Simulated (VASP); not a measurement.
# InP (P6_3mc) in VASP: notebook, part 2 of 2

VASP 6.6.1.

**3. Relaxation of cell and atoms, PBEsol**

File INCAR:

```
ALGO = Normal ; EDIFF = 1E-6
EDIFFG = -0.002 ; ENCUT = 600
GGA = PS ; IBRION = 2
ISIF = 3 ; ISMEAR = 0
LASPH = True ; LCHARG = False
LREAL = False ; LWAVE = False
NELM = 100 ; NSW = 100
PREC = Accurate ; SIGMA = 0.02
```

File KPOINTS:

```
k-points
0
Gamma
  9 9 4
```

File POSCAR:

```
InP
1.0
    4.1500000000      0.0000000000      0.0000000000
   -2.0750000000      3.5940054000      0.0000000000
    0.0000000000      0.0000000000      6.8000000000
In P
2 2
Direct
    0.3333333000      0.6666667000      0.0000000000
    0.6666667000      0.3333333000      0.5000000000
    0.3333333000      0.6666667000      0.3770000000
    0.6666667000      0.3333333000      0.8770000000
```

Potentials or basis: VASP PAW PBE potentials, release 64 (In_d, P).

Launch:

```console
$ cat potpaw_PBE.64/In_d/POTCAR potpaw_PBE.64/P/POTCAR > POTCAR
$ mpirun -np 1 vasp_std > vasp.out
```

OUTCAR:

```text
EDIFF = 1E-6
   EDIFFG = -0.002
   ENCUT = 600
   GGA = PS
   IBRION = 2
   ISIF = 3
   ISMEAR = 0
   LASPH = True
   LREAL = False
   NELM = 100
   NSW = 100
   PREC = Accurate

 ion  position               nearest neighbor table
   1  0.333  0.667  0.000-   4 2.54   4 2.54   4 2.54   3 2.56
   2  0.667  0.333  0.500-   3 2.54   3 2.54   3 2.54   4 2.56
   3  0.333  0.667  0.377-   2 2.54   2 2.54   2 2.54   1 2.56
   4  0.667  0.333  0.877-   1 2.54   1 2.54   1 2.54   2 2.56

  LATTYP: Found a hexagonal cell.
 ALAT       =     4.1500000000
 C/A-ratio  =     1.6385542169

  Lattice vectors:

 A1 = (   4.1500000000,   0.0000000000,   0.0000000000)
 A2 = (  -2.0750000000,   3.5940054000,   0.0000000000)
 A3 = (   0.0000000000,   0.0000000000,   6.8000000000)

Analysis of symmetry for initial positions (statically):
=====================================================================
 Subroutine PRICEL returns:
 Original cell was already a primitive cell.

 Routine SETGRP: Setting up the symmetry group for a
 hexagonal supercell.

[... 282 lines left out ...]
  ---------------------------------------------------
  free  energy   TOTEN  =       -18.2940167182 eV

  energy  without entropy=      -18.2940167182  energy(sigma->0) =      -18.29401672

[... ionic steps 4 to 9 ...]

--------------------------------------- Ionic step       10  -------------------------------------------

 number of electron      36.0000000 magnetization

------------------------ aborting loop because EDIFF is reached ----------------------------------------
[... 71 lines left out ...]
--------------------------------------- Ionic step       12  -------------------------------------------

 number of electron      36.0000000 magnetization

 Free energy of the ion-electron system (eV)
  ---------------------------------------------------
  ext. energy  EPLUGINS =         0.00000000
  ---------------------------------------------------
  free energy    TOTEN  =       -18.29445773 eV

  energy without entropy =      -18.29445773  energy(sigma->0) =      -18.29445773

 E-fermi :   5.1880     XC(G=0):  -9.4351

 val. band max:        5.0436928745   @ k =   0.0000   0.0000   0.0000
 cond. band min:       5.6782336808   @ k =   0.0000   0.0000   0.0000
 fundamental gap:      0.6345408063
 Fermi energy:         5.1880188742

 k-point     1 :       0.0000    0.0000    0.0000
  band No.  band energies     occupation
      1      -9.2528      2.00000
      2      -9.1325      2.00000
      3      -9.1256      2.00000
      4      -9.1256      2.00000
      5      -9.1034      2.00000
      6      -9.1034      2.00000
[... 589 lines left out ...]
     21       8.3844      0.00000
     22      10.6271      0.00000

 [... further k-points ...]

------------------------ aborting loop because EDIFF is reached ----------------------------------------

  FORCE on cell =-STRESS in cart. coord.  units (eV):
  Direction    XX          YY          ZZ          XY          YZ          ZX
  --------------------------------------------------------------------------------------
  -------------------------------------------------------------------------------------
  Total        0.0050975      0.0050975     -0.0052549      0.0000000      0.0000000      0.0000000
  in kB        0.0804465      0.0804465     -0.0829302      0.0000000      0.0000000      0.0000000
  external PRESSURE =       0.0259876 kB  Pullay stress =       0.0000000 kB
[... 19 lines left out ...]
  FREE ENERGIE OF THE ION-ELECTRON SYSTEM (eV)
  ---------------------------------------------------
  free  energy   TOTEN  =       -18.2944577297 eV

  energy  without entropy=      -18.2944577297  energy(sigma->0) =      -18.29445773

 reached required accuracy - stopping structural energy minimisation
```

OSZICAR:

```text
N       E                     dE             d eps       ncg     rms          rms(c)
DAV:   1     0.309432867457E+03    0.30943E+03   -0.18588E+04  1584   0.207E+03
DAV:   2     0.123526996704E+02   -0.29708E+03   -0.29218E+03  1590   0.445E+02
[... 78 lines left out ...]
  11 F= -.18294450E+02 E0= -.18294450E+02  d E =0.618745E-05
       N       E                     dE             d eps       ncg     rms          rms(c)
DAV:   1    -0.182945178431E+02   -0.67125E-04   -0.23762E-03  1952   0.702E-01    0.517E-02
DAV:   2    -0.182944691421E+02    0.48701E-04   -0.19475E-04  1990   0.235E-01    0.207E-02
DAV:   3    -0.182944573296E+02    0.11812E-04   -0.36089E-05  2140   0.102E-01    0.740E-03
DAV:   4    -0.182944577297E+02   -0.40002E-06   -0.47608E-06  1556   0.205E-02
  12 F= -.18294458E+02 E0= -.18294458E+02  d E =-.160485E-05
```

Wall time 5.4 min (1 thread of Intel Xeon Platinum 8488C (Sapphire Rapids), shared host); peak memory 0.3 GiB.

Results:

* Free energy: -18.2945 eV
* Relaxed volume: 25.38 Å³/atom
* Relaxed cell: a = 4.149 Å, b = 4.149 Å, c = 6.809 Å, α = 90.00°, β = 90.00°, γ = 120.00°
* Space group after relaxing (to 0.05 Å): P6_3mc (No. 186)
* Energy gained by relaxing: 0.4 meV/atom
* Ionic steps: 12
* Pressure after relaxing: 0.0 GPa
* Band gap on the k mesh: 0.63 eV, direct

The path:
| step | energy change (eV) | largest force (eV/Å) | pressure (GPa) | volume (Å³) |
| --- | --- | --- | --- | --- |
| 1 | 0.0000 | 0.1087 | 0.08 | 101.42 |
| 2 | -0.0011 | 0.0017 | -0.05 | 101.62 |
| 3 | -0.0012 | 0.0218 | -0.02 | 101.58 |
| 4 | -0.0015 | 0.0122 | -0.01 | 101.55 |
| 5 | -0.0017 | 0.0036 | 0.02 | 101.50 |
| 6 | -0.0017 | 0.0017 | 0.02 | 101.50 |
| 7 | -0.0017 | 0.0003 | 0.03 | 101.50 |
| 8 | -0.0016 | 0.0054 | 0.01 | 101.52 |
| 9 | -0.0017 | 0.0003 | 0.02 | 101.51 |
| 10 | -0.0017 | 0.0020 | 0.02 | 101.50 |
| 11 | -0.0017 | 0.0071 | -0.01 | 101.56 |
| 12 | -0.0017 | 0.0008 | 0.00 | 101.52 |

Final structure:
```
CELL_PARAMETERS angstrom
4.14922 0.00000 0.00000
-2.07461 3.59333 0.00000
0.00000 0.00000 6.80921
ATOMIC_POSITIONS crystal
In 0.33333 0.66667 0.00118
In 0.66667 0.33333 0.50118
P 0.33333 0.66667 0.37582
P 0.66667 0.33333 0.87582
```

Caveat: the PAW data sets were made with another functional, which shifts forces and pressure a little; spin-orbit coupling is left out, which moves the levels of the heavy elements.

**4. Single point, PBEsol**

File INCAR:

```
  ALGO = Fast
  EDIFF = 1E-6
  ENCUT = 520
  GGA = PS
  ISIF = 2
  ISMEAR = 0
  LASPH = True
  LCHARG = False
  LREAL = False
  LWAVE = False
  NBANDS = 26
  NELM = 100
  PREC = Accurate
  SIGMA = 0.1
```

File KPOINTS:

```
k-points
0
Gamma
  6 6 4
```

POSCAR is that of step 3.

Launch:

```console
$ cat potpaw_PBE.64/In_d/POTCAR potpaw_PBE.64/P/POTCAR > POTCAR
$ mpirun -np 1 vasp_std > vasp.out
```

It took 91 s on 1 thread of Intel Xeon Platinum 8488C (Sapphire Rapids), shared host; peak memory 0.24 GiB.

Results (log left out):

```yaml
Free_energy: -18.2791 eV
Pressure: 0.0 GPa
Largest_force: 0.111 eV/Å
Band_gap_on_the_k_mesh: 0.66 eV, direct
```

Forces in eV/Å, atoms in the order of the input:
```
In   0.000  0.000  0.111
In   0.000  0.000  0.111
P    0.000  0.000 -0.111
P    0.000  0.000 -0.111
```

Stress tensor (GPa, compression positive):
```
 0.22  0.00  0.00
 0.00  0.22  0.00
 0.00  0.00 -0.32
```

Levels at points of the mesh, in eV from the valence-band top:
```
           k point  band 15  band 16  band 17  band 18  band 19  band 20  band 21  band 22
(0.00, 0.00, 0.00)    -1.03    -0.06     0.00     0.00     0.66     1.10     3.89     3.89
(0.50, 0.00, 0.00)    -3.50    -2.36    -1.95    -1.03     1.73     2.48     3.61     4.76
(0.00, 0.00, 0.50)    -0.57    -0.57    -0.57    -0.57     1.69     1.69     4.48     4.48
(0.50, 0.00, 0.50)    -1.79    -1.79    -1.78    -1.78     1.69     1.69     3.19     3.19
```

Caveat: the PAW data sets were made with another functional, which shifts forces and pressure a little; spin-orbit coupling is left out, which moves the levels of the heavy elements. A hybrid or GW would open this gap; PBEsol tends to underestimate it.

**5. Summary**

| task | cell | k mesh | cutoff (eV) | smearing | gap on the mesh (eV) | pressure (GPa) |
| --- | --- | --- | --- | --- | --- | --- |
| single point | P6_3mc, 25.38 Å³/atom | 9 × 9 × 4 | 520 | gaussian 0.02 eV | 0.63 | 0.0 |
| relaxation of cell and atoms | relaxed | 9 × 9 × 4 | 600 | gaussian 0.02 eV | 0.63 | 0.0 |
| single point | P6_3mc, 25.36 Å³/atom | 6 × 6 × 4 | 520 | gaussian 0.1 eV | 0.66 | 0.0 |

Alike in all rows: level PBEsol; potentials or basis VASP PAW PBE potentials, release 64 (In_d, P); no spin polarisation.

Caveats: the PAW data sets were made with another functional, which shifts forces and pressure a little; spin-orbit coupling is left out, which moves the levels of the heavy elements.

Absolute energies hang on the potentials; compare differences alone.
